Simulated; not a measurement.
Polymorphs of ZrH₆

All numbers below come from DFT PBE, scalar-relativistic, plane waves, PAW. All cells share a 420 eV cutoff and Γ-centred k meshes spaced at most about 0.3 Å⁻¹ (about 0.25 or finer for metals, 2π included). No spin polarisation.

The zero of energy is the elements' standard structures at the same level (H₂ as a molecule); no fitted shifts are applied.

Temperature and zero-point effects are left out. Larger cells and other orderings weren't all tried, so the list isn't exhaustive. No dispersion correction is applied, so the spacing and binding between layers, chains or molecules are poorly described (P4/mmm, Cmm2), and this can change margins and order among such cells. With hydrogen, zero-point motion can shift formation energies by some tens of meV/atom.

Invented guesses were relaxed alike, and ends that match in structure were merged. ΔE counts from the first row. Coordination counts H atoms around Zr (those within 1.25 times the shortest such distance or 1.15 times the sum of covalent radii). The ends were matched against large subsets of the Crystallography Open Database and the Materials Project, so a missing match doesn't prove that a structure is unreported.

```
#       reached from  type and space group  atoms  Å³/atom  coordination  ΔE (meV/atom)  gap on mesh (eV)  in databases
1        random cell      P4/mmm (No. 123)      7     13.8          Zr 8              0              0.00      no match
2        random cell         Cmm2 (No. 35)      7     13.4          Zr 4            250              0.00      no match
3  SmB6 type (Pm-3m)       Pm-3m (No. 221)      7      5.5         Zr 24            498              0.00      no match
```

The lowest: Space group P4/mmm (No. 123), tetragonal, a = 3.388 Å, c = 8.411 Å. Zr has 8 H at 2.02 Å; H on a site of symmetry 2mm has 2 Zr at 2.02 Å, 1 H at 2.21 Å and 4 H at 2.40 Å; H on a site of symmetry 4mm has 1 H at 0.75 Å. Its energy over the elements is +0.03 eV/atom. A positive value: parting into the elements would lower its energy. An observed structure of this formula, if there is one, may be missing.

```
Zr H
1.0
     3.38798    0.00000    0.00000
     0.00000    3.38798    0.00000
     0.00000    0.00000    8.41101
Zr H
1 6
Cartesian
  1.6940 1.6940 4.2055
  0.0000 1.6940 5.3115
  1.6940 0.0000 5.3115
  0.0000 1.6940 3.0995
  1.6940 0.0000 3.0995
  1.6940 1.6940 8.0358
  1.6940 1.6940 0.3752
```

The second: Space group Cmm2 (No. 35), orthorhombic, a = 3.943 Å, b = 4.983 Å, c = 9.542 Å. Around Zr lie 4 H at 1.98 Å, 4 H at 2.81 Å and 4 Zr at 3.18 Å; H on a site of symmetry 1 is surrounded by 1 H at 0.88 Å, 1 H at 1.61 Å, 2 H at 1.95–2.00 Å and 1 Zr at 1.98 Å; H on a site of symmetry m is surrounded by 1 H at 0.75 Å. Counting H atoms around Zr, the first has Zr 8 and the second has Zr 4. The first and the second both hold H–H pairs as short as in free H₂ molecules. Cells relaxed within their symmetry can be saddle points. Some structure types and database cells were kept out of the candidates from the start, so a known form may be missing.
